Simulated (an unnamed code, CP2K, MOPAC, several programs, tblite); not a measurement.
Energy against volume for CsCl built on the h-MgO prototype, at fixed shape and fractional coordinates, computed by several methods (PBE and r2SCAN, where shown, with plane waves in the unnamed code); the cell shown is that of r2SCAN. With free coordinates or axes held, a curve is too stiff, and on another method's shape its minimum isn't the method's own volume. It is hexagonal, P6_3/mmc (No. 194); conventional cell a = 5.939 Å, c = 6.954 Å, 53.10 Å³ an atom. Around Cs lie 5 Cl at 3.43–3.48 Å; around Cl lie 5 Cs at 3.43–3.48 Å. Note: simulated data, non-magnetic, for a generated structure that need not be the stable one. Energies count from each curve's lowest point; fits are third-order Birch-Murnaghan.

```
CELL_PARAMETERS angstrom
5.93861 0.00000 0.00000
-2.96930 5.14298 0.00000
0.00000 0.00000 6.95421
ATOMIC_POSITIONS crystal
Cs 0.33333 0.66667 0.25000
Cs 0.66667 0.33333 0.75000
Cl 0.66667 0.33333 0.25000
Cl 0.33333 0.66667 0.75000
```

r2SCAN, on the shape of its own relaxed cell:

| V (Å³/atom) | E (meV/atom) |
| --- | --- |
| 49.913 | 7.49 |
| 51.506 | 1.80 |
| 53.099 | 0.00 |
| 54.692 | 1.43 |
| 56.285 | 5.56 |

V₀ = 53.14 Å³ an atom and B₀ = 11 GPa.

GFN2-xTB (tblite), on the shape of the cell shown, as a cluster of 32 atoms at the zone centre:
```tsv
V (Å³/atom)	E (meV/atom)
46.727	12.84
49.913	5.43
53.099	1.39
56.285	0.00
59.471	0.50
```
V₀ = 56.90 Å³ an atom and B₀ = 2 GPa.

PM7 (MOPAC), on the shape of the cell shown, as a cluster of 32 atoms at the zone centre:
```
V (Å³/atom)  E (meV/atom)
     46.727        141.81
     49.913         65.10
     53.099         23.72
     56.285          8.07
     59.471          0.00
```
The lowest point is an end point, so the minimum isn't bracketed.

Problem. PBE/DZVP (CP2K), on the shape of the cell shown, gives
```tsv
V (Å³/atom)	E (meV/atom)
46.727	42.34
49.913	11.15
53.099	0.00
56.285	2.94
59.471	15.81
```
What equilibrium volume and bulk modulus follow?

Solution. V₀ = 53.88 Å³ an atom and B₀ = 11 GPa.

light PBE (260 eV, its own mesh), on the shape of the cell shown:
```tsv
V (Å³/atom)	E (meV/atom)
48.851	20.16
50.975	7.10
53.099	0.00
55.223	0.26
57.347	3.48
59.471	11.61
```
The points scatter about a smooth fit, as a low cutoff and a light mesh can make them, so no fit is quoted.

Wall time of the runs: PBE single point in the unnamed code (6 runs, 4 atoms), 0.43 to 0.65 s each on 2 threads; r2SCAN single point in the unnamed code (5 runs, 4 atoms), 3.8 to 4.9 s each on 2 threads. They ran on AMD EPYC 9R14 (Zen 4). Each time covers all that its run computed. The hosts were shared with other jobs. The unnamed code was a development build.
